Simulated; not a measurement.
# Settings compared: TaS$_{3}$

Launch command:

```bash
dft run input.yaml --threads 1 --pin off --max-ram 2560MiB --backend cpu --events-out ev --progress --plain --runs-dir out
```

input.yaml:

```yaml
crystal:
  lattice:
    - [2.8471, 4.554332, 0.0]
    - [2.8471, -4.554332, 0.0]
    - [3.861307, 0.0, -5.59729]
  atoms:
    - { symbol: Ta, position: [0.1417, 0.8583, 0.0] }
    - { symbol: Ta, position: [0.8583, 0.1417, 0.0] }
    - { symbol: S, position: [0.672, 0.332, 0.777] }
    - { symbol: S, position: [0.668, 0.328, 0.223] }
    - { symbol: S, position: [0.328, 0.668, 0.223] }
    - { symbol: S, position: [0.332, 0.672, 0.777] }
    - { symbol: S, position: [0.008, 0.008, 0.726] }
    - { symbol: S, position: [0.992, 0.992, 0.274] }
  symmetry: { tolerance: 0.0003 }
kpoints:
  mp_grid: { grid: [4, 4, 3], shift: [0, 0, 0] }
magnetization:
  spin_polarized: false
scf:
  occupations: { method: fermi_dirac }
hamiltonian:
  pseudopotentials: { kind: paw }
  xc: r2scan
basis:
  ecutwfc: 500
output:
  forces: true
  stress: true
  eigenvalues: true
```

Origin of the cell: a known structure type with other elements, at an estimated volume, so it need not be a known compound.

The smearing width isn't typed, so it takes its default of 0.1 eV.

Output of this run (shortened):

```
Pseudopotentials: kind: paw
Pseudopotential: Ta, paw, valence charge 13, recommended cutoff 500 eV (meta_gga), Ta.paw
Pseudopotential: S, paw, valence charge 6, recommended cutoff 500 eV (meta_gga), S.paw
Functional definition: r2SCAN
  exchange = r2scan_x(k0 = k0, k1 = k1, a1 = a1)
  correlation = r2scan_c
Crystal: 8 atoms, lattice volume = 145.156 Å³
Basis set: ecut = 500 eV, 3689 PW (Γ), exchange–correlation on 160×160×200 points (64 copies of the dense FFT grid, shifted against one another)
Bands: 39, of which v1, the nominal top of the filled ones, is band 31 counted from 1 (30 counted from 0)
Symmetry: 4 space group operations
Space group: C2/m (ITA 12), of the structure as read, at distance tolerance 1.6e-3 Å
[… 7 lines left out …]
Initial density: superposition of atomic densities (neutral atoms: chi_scale 0, normalization atom), corrected by the library's trained network
Functional: x = r2scan, c = r2scan; τ floored in thin density (d = 2e-4 eV/Å³)
SCF iter   1: F=—  HF=-25324.477656 eV  Δρ=8.72e-3  dr2=1.27e-1  dr2_τ=1.79e-1
SCF iter   2: F=—  HF=-25324.623215 eV  Δρ=5.50e-3  dr2=4.58e-2  dr2_τ=1.84e-3
SCF iter   3: F=—  HF=-25324.621861 eV  Δρ=1.08e-3  dr2=2.35e-3  dr2_τ=1.34e-4
SCF iter   4: F=—  HF=-25324.621867 eV  Δρ=5.22e-4  dr2=1.01e-3  dr2_τ=8.21e-5
SCF iter   5: F=—  HF=-25324.621812 eV  Δρ=2.27e-4  dr2=1.69e-4  dr2_τ=2.51e-6
SCF iter   6: F=—  HF=-25324.621819 eV  Δρ=7.55e-5  dr2=1.93e-5  dr2_τ=1.89e-7
SCF iter   7: F=—  HF=-25324.621861 eV  Δρ=1.84e-5  dr2=1.08e-6  dr2_τ=3.34e-8
SCF iter   8: F=-25324.621861 eV  HF=-25324.621861 eV  Δρ=4.96e-6  dr2=6.90e-8  dr2_τ=1.35e-9
SCF 1 converged in 8 iterations: F = -25324.621861 eV  dr2 = 6.90e-8
SCF converged after 8 iterations
Free energy (F): -25324.621861 eV
Harris-Foulkes:  -25324.621861 eV  (|F-HF|=2.68e-8)
Internal energy: -25324.467811 eV  (E = F + TS)
E sigma→0 (E₀):  -25324.544836 eV
Entropy (-TS):   -0.154050 eV (-19.256 meV/atom)
Fermi energy:    9.268493 eV
--- Per-component energies (eV) ---
  E_band       = -394.761228
  E_kinetic    = 1403.841113
  E_local      = -3199.358308  (includes V_loc(G=0)·N_el)
  E_nonlocal   = 206.708977
  E_hartree    = 1221.502720
  E_xc         = -967.702957
  E_vxc        = -1022.391580  (∫ρ·V_xc dr)
  E_paw        = -20506.666825  (= ΣΔE_a)
  E_vpaw       = -275.848443  (= ΣTr[D̂ρ^β])
  E_aug_tail   = 0.000170  (compensation charges beyond the density's cutoff)
  E_vtau       = 49.270075  (kinetic-family band-sum trace: ∫τ·v_τ [+ j·A + Jᵃ·Aᵃ] dr)
  E_ewald      = -3480.621539
  E_core_change = -2.171161  (= ΣΔE_core)
  E_smearing   = -0.154050  (= −TS)
  Σ components = -25324.621861   (vs F -25324.621861, Δ=0.00e0)
--- Forces (eV/Å), atoms counted from 1 ---
  atom   1  Ta    -0.000000     5.716366     0.000000
[… 2 lines left out …]
  atom   4  S      0.187448    -1.690019    -2.607731
  atom   5  S      0.187448     1.690019    -2.607731
  atom   6  S     -0.187448     1.690019     2.607731
  atom   7  S     -1.693496    -0.000000     2.644127
  atom   8  S      1.693496     0.000000    -2.644127
  max |Σ_I F_I| component: 1.33e-15 eV/Å
--- Stress (GPa, compression-positive) ---
       21.342007      -0.000000      -7.203731
       -0.000000      44.846721       0.000000
       -7.203729       0.000000      26.723583
  P = ⅓ Tr σ = 30.9708 GPa (309.708 kbar)
```

The same input was run again with these changes:

1. `hamiltonian.hubbard` default → { sites: [{ species: Ta, l: d, u_eff: 5.0 }], double_counting: amf }; `scf.lower_state_search` default → light; `scf.mixing.preconditioner` default → none
2. `hamiltonian.dispersion` default → d3bjatm
3. `scf.convergence.dr2_threshold` default → 1.0e-05
4. `basis.ecutwfc` 500 → "300 eV"

```json
{"run": "base", "end": "converged", "SCF iterations": "8", "P (GPa)": "30.97", "max force component (eV/Å)": "5.716", "moment (μB)": "–", "ΔE(σ→0) (meV/atom)": "0"}
{"run": "1", "end": "converged", "SCF iterations": "13", "P (GPa)": "31.36", "max force component (eV/Å)": "5.700", "moment (μB)": "–", "ΔE(σ→0) (meV/atom)": "–"}
{"run": "2", "end": "converged", "SCF iterations": "8", "P (GPa)": "29.69", "max force component (eV/Å)": "5.716", "moment (μB)": "–", "ΔE(σ→0) (meV/atom)": "–"}
{"run": "3", "end": "converged", "SCF iterations": "7", "P (GPa)": "30.97", "max force component (eV/Å)": "5.717", "moment (μB)": "–", "ΔE(σ→0) (meV/atom)": "0.00"}
{"run": "4", "end": "converged", "SCF iterations": "9", "P (GPa)": "31.09", "max force component (eV/Å)": "5.722", "moment (μB)": "–", "ΔE(σ→0) (meV/atom)": "16.87"}
```

Energies are compared only where functional, datasets, charge and starting cell are the same.

Not properties of the system: run 4 (too coarse or loose: `basis.ecutwfc` = "300 eV").

Caveats of the base run: no moments, though an odd count or open d shells may carry them; no spin-orbit coupling, though heavy elements are present; the given cell is far from equilibrium, with atoms too close or a volume far off; the k mesh is coarse if the cell is a metal.

Run 3: the SCF threshold is loose for forces.
Run 4: the cutoff lies below the datasets' advice.

The base run ran for 18 s on 1 thread of Arm Neoverse V1 (shared host), peak memory 0.76 GiB, from the program's own first density.
